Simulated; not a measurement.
## Elastic constants of Ga2SbP: input and output

Theory: DFT PBE, scalar-relativistic, plane waves, PAW.

Launched with:
```bash
dft run input.yaml --threads 2 --pin off --max-ram 6144MiB --backend cpu --events-out ev --progress --plain --runs-dir out
```

Input (bare energies are in eV):
```yaml
crystal:
  lattice:
    - [2.0732094739, 1.1969680479, 6.8010762008]
    - [-2.0732094739, 1.1969680479, 6.8010762008]
    - [0.0, -2.3939360957, 6.8010762008]
  atoms:
    - { symbol: Ga, position: [0.0073119289, 0.0073119289, 0.0073119289] }
    - { symbol: Ga, position: [0.4918774848, 0.4918774848, 0.4918774848] }
    - { symbol: Sb, position: [0.8755798938, 0.8755798938, 0.8755798938] }
    - { symbol: P, position: [0.3752307024, 0.3752307024, 0.3752307024] }
basis:
  ecutwfc: 420
kpoints:
  mp_grid: { grid: [12, 12, 12] }
hamiltonian:
  xc: pbe
scf:
  occupations: { method: fermi_dirac, width: 0.15 }
output:
  forces: true
  stress: true
  eigenvalues: true
elastic:
  mode: clamped_ion
  amplitude: 0.005
  stencil: two_point
```

From the output:
```
--- Elastic constants: 3 strain directions × 2 members + reference (group order 6) ---
  dense FFT box of the reference and of every strained cell: 50×50×50
  strains applied: 11, 33, 23; error gains: componentwise 1.00 (the most a stress slope's error grows in a printed constant), spectral 1.41 (1 for all six strains in a standard setting)
  C = ∂σ_k/∂η_j (tension-positive GPa; Voigt order 11 22 33 23 13 12):
       121.041     27.488     16.458    -17.010      0.000      0.000
        27.488    121.041     16.458     17.010     -0.000      0.000
        16.460     16.460    141.441      0.000      0.000     -0.000
       -17.016     17.016      0.000     38.294     -0.000     -0.000
         0.000     -0.000      0.000     -0.000     38.294    -17.016
         0.000     -0.000      0.000      0.000    -17.010     46.777
  reference stress σ⁰ (GPa):      0.006      0.006      0.003     -0.000     -0.000     -0.000
  C* (energy form; C + prestress term) asymmetry max|C*_kj − C*_jk| = 5.748e-3 GPa — a small one proves nothing (zero by symmetry where the batch's group is 432, −43m or m−3m); a large one is finite-difference/SCF noise where every solve ...
  moduli (Voigt/Reuss/Hill, GPa): K = 56.04/55.98/56.01   G = 46.21/38.55/42.38   E = 101.53   ν = 0.198
  mechanically stable: yes (min eigenvalue of sym C = 25.00 GPa)
  strain η (Voigt 11):  stress-route row diagonal C_11 = 121.04 GPa, energy-path curvature d²(F+E_count+ΔE)/dδ²/Ω₀ = 121.05 GPa
         δ    σ_11 (GPa) F (eV) n_scf n_hpsi n_pw
    -5.000e-3      -0.6120      -14807.0678089      13  361526   1990
     5.000e-3       0.5984      -14807.0678008      11  315898   2012
  strain η (Voigt 33):  stress-route row diagonal C_33 = 141.44 GPa, energy-path curvature d²(F+E_count+ΔE)/dδ²/Ω₀ = 141.42 GPa
         δ    σ_33 (GPa) F (eV) n_scf n_hpsi n_pw
    -5.000e-3      -0.7227      -14807.0676321      13  149785   1989
     5.000e-3       0.6917      -14807.0676513      11  129546   2006
  strain η (Voigt 23):  stress-route row diagonal C_44 = 38.29 GPa, energy-path curvature d²(F+E_count+ΔE)/dδ²/Ω₀ = 38.30 GPa
         δ    σ_23 (GPa) F (eV) n_scf n_hpsi n_pw
    -5.000e-3      -0.1926      -14807.0684559      12  344473   2002
     5.000e-3       0.1903      -14807.0684591      11  309805   1999
```

The run took 8 min on 2 threads of Oxide Virtual Turin-like Processor (Zen 5), on a shared host, peak memory 1.5 GiB.

The cell was built by swapping an element in a database structure (itself possibly hypothetical) and relaxing; it need not be the stable form of this composition. In a metal, frequencies and elastic constants depend on the k mesh and the smearing, soft modes and shear constants most. Spin–orbit coupling is left out, which matters for heavy elements. A semilocal functional can close a gap that the real compound has.

Clamped-ion constants are upper bounds: once the atoms relax, a strain can turn out softer or unstable.